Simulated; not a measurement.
The elements of this relaxed trial crystal are hidden behind letters.

```
lattice vectors (Å)
   5.0954    0.0000    0.0000
  -2.5477    4.4127    0.0000
   0.0000    0.0000    4.5357
fractional positions
X 0.3383 0.0000 0.5000
X 0.6667 0.3333 0.0000
X 0.3333 0.6667 0.0000
X 0.6617 0.6617 0.5000
X 0.0000 0.3383 0.5000
Z 0.0000 0.0000 0.0000
```

These are results of DFT PBE, scalar-relativistic, plane waves, PAW, not measurements. Settings of the last relaxation (6-atom cell): 420 eV, 6×6×8 k points, Gaussian smearing of 0.10 eV, no spin polarisation.

- Space group: P-62m (No. 189)
- Conventional cell: a = 5.095 Å, c = 4.536 Å
- Volume per atom: 17.00 Å³
- Density: 3.33 g/cm³
- Formation energy: +0.06 eV/atom
- Gap on the 6×6×8 mesh of the 6-atom cell: 0 eV (a metal)

Energies are uncorrected and count from the elements' standard states at the same level.

Question: X is a p-block element of period 3 and Z is a p-block element of period 4. Which elements are they?

Answer: X = Al, Z = Ga, so the formula is Al5Ga. Density times volume gives a mean mass of 3.33 × 17.00/1.6605 = 34.1 u per atom, and this set has 34.1 u. Among the elements that the hints allow, noble gases aside, only these give it. Around Al on a site of symmetry m2m lie 10 Al at 2.83–2.99 Å and 2 Ga at 2.85 Å; Al on a site of symmetry -6 is surrounded by 9 Al at 2.83–2.94 Å and 3 Ga at 2.94 Å; around Ga lie 12 Al at 2.85–2.94 Å.

Symmetry constrained the relaxation, so the result can be a saddle point. Another cell of the same search, in P-3m1, lies 48 meV/atom lower, so this cell isn't the stable form at this level.

Timing: 3 of the runs behind this (PBE cell relaxation; inputs of 6 atoms) took 16 to 49 s of wall time each, on one thread of Arm Neoverse V2. Launch command: `dft run input.yaml --threads 1 --pin off --max-ram 2560MiB --backend cpu --events-out ev --progress --plain --runs-dir out`. The hosts were shared, and the program was a development build.
